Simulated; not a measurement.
**VW from its elements: all-electron against pseudopotential results**

```
CELL_PARAMETERS angstrom
1.54845 -2.22396 0.00000
1.54845 2.22396 0.00000
0.00000 0.00000 4.30052
ATOMIC_POSITIONS crystal
V 0.00000 0.00000 0.00000
W 0.50000 0.50000 0.50000
```

The cell comes from a relaxation on PAW files under the same functional, begun from a database entry that needn't be the ground state.

Computed with an electronic-structure code; functional PBE, scalar-relativistic. Settings: a Γ-centred 16×16×10 k mesh, Fermi–Dirac smearing of 0.05 eV, no spin polarisation. Methods: LAPW: all electrons, basis error target 0.5 meV/atom; PAW: frozen-core files, cutoff 420 eV; crystal datasets: all electrons, by PAW datasets that the program makes for each cell.

The elements are taken as V bcc, W bcc, each relaxed on PAW files under the same functional and computed by the same method as the compound; zero-point and thermal terms are left out.

Spin–orbit coupling is left out, which matters for the heavy atoms.

Problem. What is the formation energy by LAPW, and how far do the other methods lie from it?

Solution. -0.068 eV/atom; PAW +0.3 meV/atom; crystal datasets 0.0 meV/atom. The compound is bound against these elements; other compounds of the system weren't compared.

Problem. Give the LAPW value for one formula unit in kJ/mol.

Solution. -0.068 eV/atom × 2 atoms × 96.485 kJ/(mol·eV) = -13.1 kJ/mol, at zero temperature and without zero-point motion.

Timing: 3 timed runs behind this (inputs of 2 atoms) needed 7.6 s to 1.7 min of wall time each, on 2 threads of Arm Neoverse V1. Launch command: `dft run input.yaml --threads 2 --pin off --max-ram 5120MiB --backend cpu --events-out ev --progress --plain --runs-dir out`. The hosts were shared with other jobs. The program was a development build.
